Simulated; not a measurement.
# BaGaSnH: the cost of one run

Program: an electronic-structure code. Level of theory: DFT LDA, scalar-relativistic. These are calculated values, not measurements.

**1. The starting structure**

Symmetry: P3m1, No. 156, trigonal system. The conventional cell has a = 4.591 Å, b = 4.591 Å, c = 5.426 Å, α = 90.00°, β = 90.00°, γ = 120.00°. Around Ba (site symmetry 3m) lie 3 H at 2.70 Å. Ga (site symmetry 3m) is surrounded by 1 H at 1.74 Å. Sn (site symmetry 3m) has 3 Ga at 2.74 Å as nearest neighbours. Around H (site symmetry 3m) lie 1 Ga at 1.74 Å.

Structure file:

```
Ba Ga Sn H
1.0
     4.59140    0.00000    0.00000
    -2.29570    3.97627    0.00000
     0.00000    0.00000    5.42570
Ba Ga Sn H
1 1 1 1
Direct
  0.33333 0.66667 0.00000
  0.00000 0.00000 0.58770
  0.66667 0.33333 0.45940
  0.00000 0.00000 0.90920
```

Atoms are numbered in the order of the input: Ba1, Ga2, Sn3, H4.

**2. The deformed structure**

Space group P3m1 before, P3m1 after.

**3. All-electron LAPW**

input.yaml

```yaml
crystal:
  lattice:
    - [4.5914004162, 0.0, 0.0]
    - [-2.2957002081, 3.9762693993, 0.0]
    - [0.0, 0.0, 5.534214]
  atoms:
    - { symbol: Ba, position: [0.3333333333, 0.6666666667, 0.0] }
    - { symbol: Ga, position: [0.0, 0.0, 0.5877] }
    - { symbol: Sn, position: [0.6666666667, 0.3333333333, 0.4594] }
    - { symbol: H, position: [0.0, 0.0, 0.9092] }
kpoints:
  mp_grid: { grid: [6, 6, 5] }
  band_path:
    path:
      - [0.0, 0.0, 0.0]
      - [0.5, 0.0, 0.0]
      - [0.3333333333, 0.3333333333, 0.0]
      - [0.0, 0.0, 0.0]
      - [0.0, 0.0, 0.5]
      - [0.5, 0.0, 0.5]
      - [0.3333333333, 0.3333333333, 0.5]
      - [0.0, 0.0, 0.5]
      - [0.5, 0.0, 0.5]
    npoints: 5
scf:
  occupations: { method: fermi_dirac, width: 0.02 }
hamiltonian:
  xc: lda
  pseudopotentials: { kind: all_electron, lapw: { basis_error: 0.0005 } }
output:
  forces: true
  stress: true
  eigenvalues: true
```

Started as:

```console
$ dft run input.yaml --threads 1 --pin off --max-ram 4096MiB --backend cpu --events-out ev --progress --plain --runs-dir out
```

Q: Estimate wall time and peak memory on 1 thread of Arm Neoverse V1, shared host.

About 2.8 min, with a peak of 0.56 GiB.
